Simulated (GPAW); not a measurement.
Runs of GPAW 26.7.0 on NdN. It takes space group Fm-3m (No. 225, cubic). The conventional cell has a = 5.132 Å, b = 5.132 Å, c = 5.132 Å, α = 90.00°, β = 90.00°, γ = 90.00°. Nd (site symmetry m-3m) has 6 N at 2.57 Å as nearest neighbours. N (site symmetry m-3m) is surrounded by 6 Nd at 2.57 Å. The cell comes from a database or a generator and needn't be the stable form of this composition.

| level | potentials or basis | U | fixed moment (μB) | gap on the mesh (eV) | pressure (GPa) | moment (μB) |
| --- | --- | --- | --- | --- | --- | --- |
| r2SCAN+U | GPAW PAW data sets (gpaw-data 1.2.1), pw | Nd f U = 7 eV | 3.0 | - | -2.6 | 3.00 |
| LDA+U | the program's PAW data sets (release 1.2.1) made for this functional, pw | Nd f U = 1.5 eV | - | (a) | -15.9 | 2.98 |
| LDA+U | the program's PAW data sets (release 1.2.1) made for this functional, pw | Nd f U = 4 eV | 3.0 | - | (b) | 3.00 |
| r2SCAN+U | GPAW PAW data sets (gpaw-data 1.2.1), pw | Nd f U = 10 eV | - | 0.06 | -1.6 | 3.00 |

Alike in all rows: task single point from a typed occupation; spin collinear, ferromagnetic start; cell as given; k mesh 6 × 6 × 6; cutoff (eV) 600; smearing gaussian 0.05 eV.

Task: Fill in the values left out.

Result: (a) none; (b) -11.6.

Caveats: the cutoff is short for stress and forces, so pressures can be off by a GPa or more; one-centre terms of the f shell are cut off; the magnetic or orbital state may not be the lowest; spin-orbit coupling is left out, which moves the levels of the heavy elements; the PAW data sets were made with another functional, which shifts forces and pressure a little (some runs); the total moment is fixed, so each spin has its own Fermi level (some runs).

A k mesh can miss the band edges, and the runs leave out spin-orbit coupling on Nd.

Timing: 4 timed runs behind this (inputs of 2 atoms) needed 17 to 65 s of wall time each, on one thread of Intel Xeon 6975P-C (Granite Rapids). The hosts were shared with other jobs.
